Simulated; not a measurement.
KYS₂ as one 4-atom ordering (R-3m) on the rocksalt lattice, relaxed with r2SCAN: the symmetry is R-3m (No. 166, trigonal); conventional cell a = 4.044 Å, c = 21.939 Å, 25.89 Å³ an atom. K has 6 S at 3.19 Å; Y has 6 S at 2.77 Å; S has 3 Y at 2.77 Å and 3 K at 3.19 Å. One-shot G0W0@PBE on a 4×4×4 mesh (contour deformation, no spin-orbit coupling), from a PBE gap of 2.335 eV over the mesh points (the G0W0 gap is indirect on the mesh); the number N of bands summed and the screening cutoff rise together. The cell comes from a prototype generator: it can be a known phase or a hypothetical one. Spin polarisation is off.

```
  N  cutoff (eV)  1000/N  G0W0 gap (eV)
184           80   5.435          3.650
405          140   2.469          3.776
```

Problem. Lay a straight line in 1000/N through these rows.

Solution. The slope is -0.0425 eV per unit of 1000/N and the intercept 3.881 eV.

Problem. Predict the gap at N = 731 (210 eV).

Solution. 3.881 + (-0.0425) × 1.368 = 3.823 eV; the run gives 3.832 eV, +0.009 eV from the line.

Problem. With that run's result added, what limit do the last two rows suggest?

Solution. Their slope is (3.832 − 3.776)/(1.368 − 2.469) = -0.0509, which meets 1/N = 0 at 3.90 eV, against 3.881 eV from the first line. The slope steepens, so 1/N isn't yet asymptotic and the true limit probably lies higher still; the k mesh isn't extrapolated.

Timing: 3 timed runs behind this (inputs of 4 atoms) took 1.8 to 30 min of wall time each, on 2 threads of Arm Neoverse V2. Launch command: `dft run input.yaml --threads 2 --pin off --max-ram 3686MiB --backend cpu --events-out ev --progress --plain --runs-dir out`. The hosts were shared with other jobs. The program was a development build.
